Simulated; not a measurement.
Level of theory: DFT PBE, scalar-relativistic, plane waves, PAW. Several structures of Mg5Te3 from a search were relaxed, and the powder pattern of one of them was computed from 10° to 70° in 2θ (λ = 1.5406 Å).

Cu Kα1 powder pattern (kinematic, no thermal factors).
2θ (°) (relative intensity): 13.33 (8), 20.06 (38), 22.73 (78), 23.70 (3), 26.44 (8), 26.85 (13), 30.49 (50), 32.36 (92), 33.07 (2), 33.75 (2), 35.14 (3), 35.46 (100), 38.37 (28), 41.07 (5), 42.53 (15), 46.41 (33), 47.18 (2), 47.45 (4), 47.95 (7), 48.51 (1), 51.04 (12), 52.28 (16), 53.69 (21), 54.21 (2), 54.44 (7), 55.34 (2), 56.55 (17), 58.60 (2), 59.04 (15), 59.73 (43), 63.68 (3), 65.58 (4), 67.73 (10), 67.89 (2), 68.33 (1), 68.95 (9)

Task: Which structure gives it?
A. Space group P4/mmm (No. 123), tetragonal, a = 3.910 Å, c = 13.270 Å. Around Mg on a site of symmetry 4mm lie 4 Te at 3.02 Å, 6 Mg at 3.22–3.39 Å and 4 Mg at 3.91 Å; Mg on a second site of symmetry 4mm has 1 Mg at 3.18 Å, 4 Te at 3.19 Å, 1 Mg at 3.39 Å, 4 Te at 3.52 Å and 4 Mg at 3.91 Å; Te on a site of symmetry 4mm is surrounded by 5 Mg at 2.87–3.02 Å, 4 Mg at 3.52 Å and 5 Te at 3.76–3.91 Å; 2 more sites not described.
B. Space group Pm-3m (No. 221), cubic, a = 6.023 Å. Around Mg on a site of symmetry 4/mmm lie 2 Mg at 3.01 Å and 4 Te at 3.01 Å; Mg on a site of symmetry m-3m has 6 Te at 3.01 Å; Te has 6 Mg at 3.01 Å; 1 more site not described.
C. Space group Pmmm (No. 47), orthorhombic, a = 4.120 Å, b = 4.371 Å, c = 11.230 Å. Around Mg on a site of symmetry mmm lie 4 Te at 3.00 Å and 4 Mg at 3.41 Å; around Mg on a second site of symmetry mmm lie 4 Mg at 3.00 Å, 4 Te at 3.02 Å and 4 Mg at 3.71 Å; Te on a site of symmetry mm2 has 8 Mg at 3.02–3.11 Å; 3 more sites not described.

Result: A. Its strongest line, at 2θ = 35.46°, has d = λ/(2 sin θ) = 2.530 Å and is the (1 0 4) reflection of the conventional P4/mmm cell with a = 3.910 Å, c = 13.270 Å. The others have their strongest lines at 29.6° (Pm-3m); 33.9° (Pmmm). In energy it lies 33 meV/atom above the lowest of those shown.

These are computed cells and needn't be stable.

Cost: 3 of the runs behind this (PBE cell relaxation; inputs of 8 atoms) needed 24 s to 2.6 min of wall time each, on one thread of Intel Xeon 6975P-C (Granite Rapids). Launch command: `dft run input.yaml --threads 1 --pin off --max-ram 2560MiB --backend cpu --events-out ev --progress --plain --runs-dir out`. The hosts were shared, and the program was a development build.
